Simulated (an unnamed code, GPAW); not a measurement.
# pentane-1,5-diamine between two Pd chains: relaxation, then transmission at several levels, part 2 of 3

Aim: the conductance of pentane-1,5-diamine between two Pd chains after relaxation, and whether geometry, basis or functional moves it most.

GPAW 26.7.0 and the unnamed code; unnamed-code plane waves; relaxation of the junction with the lead ends held; PAW set soft_1 (the session's first sound run).

So far, transmission at the Fermi level (one spin): step 3 (plane waves, PBE) 0.00213. Also conductance of the perfect lead (G₀): step 3 3.99.

## Step 4: GPAW, dzp

Localised orbitals split the wire into layers that couple to their neighbours alone, which is what the Green's function method needs; double zeta with polarisation is the usual level for numbers.

This step: GPAW LCAO, PAW setups; Landauer transmission from Green's functions with principal layers (ASE), zero bias (GPAW 26.7.0).

Input file run.py:

```python
import json
import numpy as np
from ase import Atoms
from ase.transport.calculators import TransportCalculator
from gpaw import GPAW, FermiDirac
from gpaw.lcao.tools import get_lcao_hamiltonian
from scipy.linalg import eigh

# The junction with lead layers at both ends, along the third cell vector
device = Atoms(
    ['Pd', 'Pd', 'Pd', 'Pd', 'Pd', 'Pd', 'Pd', 'Pd', 'N', 'H', 'H', 'H', 'H', 'C', 'H', 'C', 'H', 'H', 'C', 'H', 'H', 'C', 'H', 'H', 'C', 'H', 'N', 'H', 'H', 'Pd', 'Pd', 'Pd', 'Pd', 'Pd', 'Pd', 'Pd', 'Pd'],
    positions=[
        [6.09908, 5.25450, 1.25000],
        [6.09908, 5.25450, 3.75000],
        [6.09908, 5.25450, 6.25000],
        [6.09908, 5.25450, 8.75000],
        [6.09908, 5.25450, 11.25000],
        [6.09908, 5.25450, 13.75000],
        [6.21962, 3.60129, 15.56962],
        [6.20705, 4.47383, 17.91675],
        [6.08482, 3.73314, 19.96836],
        [6.75501, 2.95920, 19.96089],
        [5.15657, 3.30141, 19.99019],
        [7.28637, 4.98760, 21.14641],
        [5.56606, 5.38042, 21.16227],
        [6.28135, 4.54754, 21.20116],
        [6.82263, 2.90709, 22.50459],
        [6.10911, 3.74856, 22.50551],
        [5.10182, 3.29843, 22.51543],
        [7.31181, 5.01761, 23.79280],
        [6.30354, 4.57193, 23.79274],
        [5.59451, 5.41614, 23.79641],
        [6.82556, 2.89812, 25.06838],
        [6.11267, 3.74022, 25.07516],
        [5.10495, 3.29084, 25.06551],
        [7.29536, 4.96959, 26.43886],
        [6.28985, 4.53034, 26.38430],
        [5.57512, 5.36345, 26.43120],
        [6.09681, 3.70755, 27.61202],
        [5.16798, 3.27646, 27.59009],
        [6.76652, 2.93279, 27.61188],
        [6.22716, 4.42942, 29.67148],
        [6.32367, 3.56552, 32.01856],
        [6.09908, 5.25450, 33.79408],
        [6.09908, 5.25450, 36.29408],
        [6.09908, 5.25450, 38.79408],
        [6.09908, 5.25450, 41.29408],
        [6.09908, 5.25450, 43.79408],
        [6.09908, 5.25450, 46.29408]],
    cell=[[12.19816, 0.0, 0.0], [0.0, 10.50901, 0.0], [0.0, 0.0, 47.54408]],
    pbc=True)

# One principal layer of the lead: the first 5 atoms of the device
lead = Atoms(
    ['Pd', 'Pd', 'Pd', 'Pd', 'Pd'],
    positions=[
        [6.09908, 5.25450, 1.25000],
        [6.09908, 5.25450, 3.75000],
        [6.09908, 5.25450, 6.25000],
        [6.09908, 5.25450, 8.75000],
        [6.09908, 5.25450, 11.25000]],
    cell=[[12.19816, 0.0, 0.0], [0.0, 10.50901, 0.0], [0.0, 0.0, 12.5]],
    pbc=True)

settings = dict(mode='lcao', basis='dzp', xc='PBE', h=0.18,
                occupations=FermiDirac(0.1), maxiter=250,
                mixer=dict(beta=0.1, nmaxold=8, weight=100.0),
                convergence=dict(density=0.0001))
energies = np.arange(-2, 2 + 1e-9, 0.025)
eta = 0.0001
n1, n2 = 1, 1
# k and -k transmit alike, so half of the mesh across the current serves
mesh = [(i, j) for i in range(n1) for j in range(n2) if (i, j) <= (-i % n1, -j % n2)]
weights = np.array([1 if (i, j) == (-i % n1, -j % n2) else 2 for i, j in mesh]) / (n1 * n2)


def ground_state(atoms, size, txt):
    atoms.calc = GPAW(kpts={'size': size, 'gamma': True}, symmetry={'tolerance': 1e-3}, txt=txt, **settings)
    atoms.get_potential_energy()
    return atoms.calc.get_fermi_level()


def blocks(atoms, fermi, points, nz, cells):
    """H - E_F S and S between cell 0 and the cells above it, at each point across the current."""
    kz = np.arange(nz) / nz
    calc = atoms.calc.fixed_density(kpts=[(*k, z) for k in points for z in kz], symmetry='off', txt=None)
    H, S = get_lcao_hamiltonian(calc)
    H = (H - fermi * S).reshape(len(H), len(points), nz, *S.shape[1:])
    S = S.reshape(H.shape[1:])
    phases = [np.exp(-2j * np.pi * kz * R) / nz for R in cells]
    return [(np.einsum('skzij,z->ksij', H, p), np.einsum('kzij,z->kij', S, p)) for p in phases]


def pair(a, b):
    return np.block([[a, b], [b.T.conj(), a]])


def count_channels(h, s, cells, nk=240):
    """Half the number of times that the lead's bands cross each energy, unfolded to its shortest repeat."""
    b = len(h) // cells
    bands = []
    for k in (np.arange(nk + 1) + 0.5) / nk:
        hk, sk = h[:b, :b].copy(), s[:b, :b].copy()
        for R in range(1, cells):
            phase, block = np.exp(2j * np.pi * k * R), slice(R * b, (R + 1) * b)
            hk += h[:b, block] * phase + (h[:b, block] * phase).T.conj()
            sk += s[:b, block] * phase + (s[:b, block] * phase).T.conj()
        w, u = eigh(sk)
        x = u[:, w > 1e-5] / w[w > 1e-5]**0.5  # drop near-dependent combinations
        bands.append(np.r_[eigh(x.T.conj() @ hk @ x, eigvals_only=True), [1e9] * (w <= 1e-5).sum()])
    below = np.array(bands)[:, :, None] < energies
    return (below[1:] != below[:-1]).sum((0, 1)) / 2


fermi_lead = ground_state(lead, (1, 1, 9), 'lead.txt')
fermi_device = ground_state(device, (1, 1, 2), 'device.txt')
T, channels, eigen, tail, misfit, shifts = [], [], [], 0.0, 0.0, []
for first in range(0, len(mesh), 81):
    points = [(i / n1, j / n2) for i, j in mesh[first:first + 81]]
    (H0k, S0k), (H1k, S1k), (H2k, _) = blocks(lead, fermi_lead, points, 5, range(3))
    [(Hk, Sk)] = blocks(device, fermi_device, points, 2, [0])
    tail = max(tail, abs(H2k).max())
    for H0, S0, H1, S1, H, S in zip(H0k, S0k, H1k, S1k, Hk, Sk):
        n = len(S0)
        # Shift the lead onto the potential of the device's first layer
        shift = ((H[:, 0, 0] - H0[:, 0, 0]) / S0[0, 0]).real.mean()
        shifts.append(shift)
        misfit = max(misfit, abs(H[:, :n, :n] - H0 - shift * S0).max())
        Tk, Ck, Ek = [], [], []
        for s in range(len(H)):
            t = s % len(H0)  # a lead without moments serves both spins
            h1, s1 = pair(H0[t] + shift * S0, H1[t] + shift * S1), pair(S0, S1)
            leads = dict(h1=h1, s1=s1, energies=energies, eta=eta, eta1=eta, eta2=eta)
            calc = TransportCalculator(h=H[s], s=S, eigenchannels=3, **leads)
            Tk.append(calc.get_transmission())
            Ek.append(np.sort(calc.eigenchannels_ne, axis=0)[::-1])
            Ck.append(count_channels(h1, s1, 10))
        T.append(Tk)
        channels.append(Ck)
        eigen.append(Ek)
T, channels = np.array(T), np.array(channels)
mean, open_channels = np.einsum('kse,k->se', T, weights), np.einsum('kse,k->se', channels, weights)

print(f'basis functions: device {len(S)}, principal layer {n}')
print(f'Fermi level: lead {fermi_lead:.4f} eV, device {fermi_device:.4f} eV; lead shifted by {np.mean(shifts):.4f} eV')
print(f'largest coupling past the next layer {tail:.2e} eV, largest misfit of the first layer {misfit:.3f} eV')
print('  E-E_F (eV)   ' + 'T (one spin)  channels')
for e, t, c in zip(energies, mean.T, open_channels.T):
    print(f'{e:10.3f}  ', *[f'{x:11.4e}' for x in t], *[f'{x:9.4f}' for x in c])

kT = 8.617333e-5 * 300
fine = np.linspace(energies[0], energies[-1], 4001)
both = np.exp(np.interp(fine, energies, np.log(np.maximum(mean.sum(0) * 2 / len(mean), 1e-30))))
fermi = lambda mu: 1 / (1 + np.exp(np.clip((fine - mu) / kT, -200, 200)))
slope = fermi(0) * (1 - fermi(0)) / kT
G = np.trapezoid(both * slope, fine) / 2
seebeck = -np.trapezoid(both * slope * fine, fine) / (2 * G * 300) * 1e6
print(f'conductance at 300 K: {G:.5g} G0 a cell; thermopower {seebeck:.4g} uV/K')
bias = [0.1, 0.2, 0.5, 1.0, 1.5, 2.0]
current = [38.74 * np.trapezoid(both * (fermi(V / 2) - fermi(-V / 2)), fine) for V in bias]
for V, I in zip(bias, current):
    print(f'current from the zero-bias T(E) at {V} V: {I:.5g} uA')
zero = abs(energies).argmin()
json.dump(dict(energies=energies.tolist(), T=mean.tolist(), channels=open_channels.tolist(), G=G, seebeck=seebeck,
               bias=bias, current=current, tail=tail, misfit=misfit, shift=np.mean(shifts), n_device=len(S), n_lead=n,
               fermi=[fermi_lead, fermi_device], energy=device.get_potential_energy(),
               moments=device.get_magnetic_moments().tolist(), mesh=mesh, weights=weights.tolist(),
               T_k=T[:, :, zero].tolist(), eigen=np.array(eigen[0]).tolist()), open('result.json', 'w'))
```

On the command line:

```console
> OMP_NUM_THREADS=1 OPENBLAS_NUM_THREADS=1 python run.py
```

Numbers from this step:

```yaml
conductance: 0.001909 G₀
largest_coupling_past_the_next_principal_layer: 1.07e-4 eV
largest_misfit_of_the_first_principal_layer: 0.1295 eV
shift_that_aligns_the_lead: -0.002706 eV
basis_functions_of_the_junction: 593
basis_functions_of_a_principal_layer: 135
transmission_at_the_fermi_level_one_spin: 0.001883
```

One spin. Transmission, zone mean against energy, zero at the Fermi level:

```csv
energy (eV),"transmission, zone mean"
-2.000,2.0e-4
-1.800,4.7e-4
-1.600,0.00134
-1.400,0.00184
-1.200,0.00295
-1.075,0.0444
-1.000,0.00179
-0.800,4.1e-4
-0.600,0.00308
-0.475,0.0254
-0.400,0.00858
-0.200,0.00396
0.000,0.00188
0.200,0.00140
0.400,0.00116
0.600,0.00117
0.800,0.00118
1.000,0.00108
1.200,9.2e-4
1.400,7.8e-4
1.600,6.8e-4
1.800,6.2e-4
2.000,6.3e-4
```

Not self-consistent under bias; the bias window is split evenly. Table of current through one cell, from the zero-bias transmission by bias:

```csv
bias (V),"current through one cell, from the zero-bias transmission (nA)"
0.100,14.9
0.200,30.6
0.500,101
1.000,317
1.500,433
2.000,480
```

Table of transmission of the three most open eigenchannels by energy, zero at the Fermi level:

```csv
energy (eV),channel 1,channel 2,channel 3
-2.000,2.0e-4,5.2e-9,2.9e-11
-1.900,2.9e-4,2.6e-8,6.6e-11
-1.800,4.7e-4,1.2e-7,8.7e-11
-1.700,8.2e-4,4.0e-7,9.1e-11
-1.600,0.00134,6.2e-7,7.7e-11
-1.500,0.00175,4.2e-7,4.2e-11
-1.400,0.00184,2.0e-7,2.6e-12
-1.300,0.00191,9.1e-8,5.0e-11
-1.200,0.00295,3.9e-8,4.8e-10
-1.100,0.0259,1.7e-8,1.6e-9
-1.000,0.00179,3.2e-8,7.2e-9
-0.900,9.0e-4,3.3e-8,1.0e-8
-0.800,4.1e-4,7.2e-8,4.7e-8
-0.700,0.00501,9.5e-7,1.5e-7
-0.600,0.00308,1.8e-6,3.0e-8
-0.500,0.0131,2.0e-6,1.6e-8
-0.400,0.00857,1.8e-6,1.4e-7
-0.300,0.00865,1.4e-5,3.3e-7
-0.200,0.00392,1.7e-5,1.5e-5
-0.100,0.00269,1.9e-6,3.9e-7
0.000,0.00188,2.5e-7,7.6e-8
0.100,0.00131,2.4e-8,1.2e-8
0.200,0.00140,0,0
0.300,0.00124,0,0
0.400,0.00116,0,0
0.500,0.00116,0,0
0.600,0.00117,0,0
0.700,0.00119,0,0
0.800,0.00118,0,0
0.900,0.00115,0,0
1.000,0.00108,0,0
1.100,0.00101,0,0
1.200,9.2e-4,0,0
1.300,8.5e-4,0,0
1.400,7.8e-4,0,0
1.500,7.2e-4,1.1e-12,0
1.600,6.8e-4,1.5e-12,0
1.700,6.4e-4,2.1e-12,0
1.800,6.2e-4,2.9e-12,0
1.900,6.1e-4,4.0e-12,0
2.000,6.3e-4,5.6e-12,0
```

At the Fermi level T is 0.00188 against 0.00213 in plane waves. Couplings past the next layer reach 1.1e-4 eV, small enough to drop; the matrix elements of the cell's first layer differ from the bulk lead's by up to 0.13 eV. That layer keeps its own values in the calculation, and only beyond it is the lead taken as perfect. The Fermi levels of lead and junction count from different zeros of potential, one for each periodic cell; with both set to zero, the small remaining shift is what aligns them. By hand: G = 0.001909 × 77.48 μS = 0.148 μS, a resistance of 6762 kΩ; at 0.1 V a linear junction would pass 0.0148 μA, and the integral over the bias window gives 0.0149 μA.

## Step 5: GPAW, szp: basis = "szp(dzp)"

One radial function a shell plus polarisation makes the matrices smaller; the question is what that costs.

Edit run.py of step 4 so:

```diff
@@ -64,3 +64,3 @@
 
-settings = dict(mode='lcao', basis='dzp', xc='PBE', h=0.18,
+settings = dict(mode='lcao', basis='szp(dzp)', xc='PBE', h=0.18,
                 occupations=FermiDirac(0.1), maxiter=250,
```

This step gave:

```
conductance                                    : 0.001653 G₀
largest coupling past the next principal layer : 1.09e-4 eV
largest misfit of the first principal layer    : 0.09056 eV
shift that aligns the lead                     : -0.002467 eV
basis functions of the junction                : 359
basis functions of a principal layer           : 75
transmission at the Fermi level (one spin)     : 0.001574
```

The conductance, 0.00165 G₀, lies 13 % below that of the dzp run.

## Step 6: GPAW, sz: basis = "sz(dzp)"

One function for each valence shell of the setup, as for a first survey of a large system.

Edit run.py of step 5 so:

```diff
@@ -64,3 +64,3 @@
 
-settings = dict(mode='lcao', basis='szp(dzp)', xc='PBE', h=0.18,
+settings = dict(mode='lcao', basis='sz(dzp)', xc='PBE', h=0.18,
                 occupations=FermiDirac(0.1), maxiter=250,
```

Numbers from this step:

* conductance: 0.001465 G₀
* largest coupling past the next principal layer: 1.08e-4 eV
* largest misfit of the first principal layer: 0.09209 eV
* shift that aligns the lead: -0.003104 eV
* basis functions of the junction: 234
* basis functions of a principal layer: 60
* transmission at the Fermi level (one spin): 0.001411

One spin. Transmission, zone mean against energy, zero at the Fermi level:

```csv
energy (eV),"transmission, zone mean"
-2.000,5.1e-5
-1.900,8.6e-5
-1.800,1.6e-4
-1.700,2.9e-4
-1.600,4.5e-4
-1.500,5.5e-4
-1.400,5.9e-4
-1.300,7.1e-4
-1.200,0.00184
-1.150,0.00738
-1.100,0.00333
-1.000,8.5e-4
-0.900,2.9e-4
-0.800,5.0e-4
-0.725,0.00368
-0.700,0.00329
-0.600,0.00227
-0.500,0.00524
-0.400,0.00930
-0.325,0.0106
-0.300,0.00518
-0.200,0.00333
-0.100,0.00207
0.000,0.00141
0.100,0.00101
0.200,8.2e-4
0.300,7.3e-4
0.400,7.0e-4
0.500,7.2e-4
0.600,7.7e-4
0.700,8.3e-4
0.800,9.0e-4
0.900,9.7e-4
1.000,0.00102
1.100,0.00106
1.200,0.00109
1.300,0.00110
1.400,0.00109
1.500,0.00109
1.600,0.00109
1.700,0.00109
1.800,0.00110
1.900,0.00112
2.000,0.00116
```

The conductance, 0.00146 G₀, lies 23 % below that of the dzp run.

## Step 7: revPBE in the dzp basis: xc = "revPBE"

Back in the dzp basis, the functional changes from PBE to revPBE, to set the spread between functionals beside that between bases.

Edit run.py of step 6 so:

```diff
@@ -64,3 +64,3 @@
 
-settings = dict(mode='lcao', basis='sz(dzp)', xc='PBE', h=0.18,
+settings = dict(mode='lcao', basis='dzp', xc='revPBE', h=0.18,
                 occupations=FermiDirac(0.1), maxiter=250,
```

This step gave:

```
conductance                                    : 0.001880 G₀
largest coupling past the next principal layer : 1.03e-4 eV
largest misfit of the first principal layer    : 0.1154 eV
shift that aligns the lead                     : -0.003557 eV
basis functions of the junction                : 593
basis functions of a principal layer           : 135
transmission at the Fermi level (one spin)     : 0.001848
```

One spin. Table of transmission, zone mean by energy, zero at the Fermi level:

energy (eV), transmission, zone mean and a bar:
```
   -2.000     0.0002 
   -1.800     0.0005 
   -1.600     0.0013 #
   -1.400     0.0018 #
   -1.200     0.0029 ##
   -1.100     0.0346 ##############################
   -1.000     0.0021 ##
   -0.800     0.0005 
   -0.600     0.0031 ###
   -0.475     0.0276 ########################
   -0.400     0.0090 ########
   -0.200     0.0040 ###
    0.000     0.0018 #
    0.200     0.0013 #
    0.400     0.0011 #
    0.600     0.0011 #
    0.800     0.0012 #
    1.000     0.0011 #
    1.200     0.0009 #
    1.400     0.0007 
    1.600     0.0007 
    1.800     0.0006 
    2.000     0.0006
```

The conductance, 0.00188 G₀, lies 1.5 % below that of the dzp run.

(Continued in part 3 of 3.)

[Logs are printed without paths, hosts, clocks, repeated set-up lines and the standing remarks that a program may print on its own settings, such as how far it seeks lower states.]

[Hosts, paths, dates, database ids (printed as entryN), source tags and the programs' standing remarks are cut or masked in the printed files.]
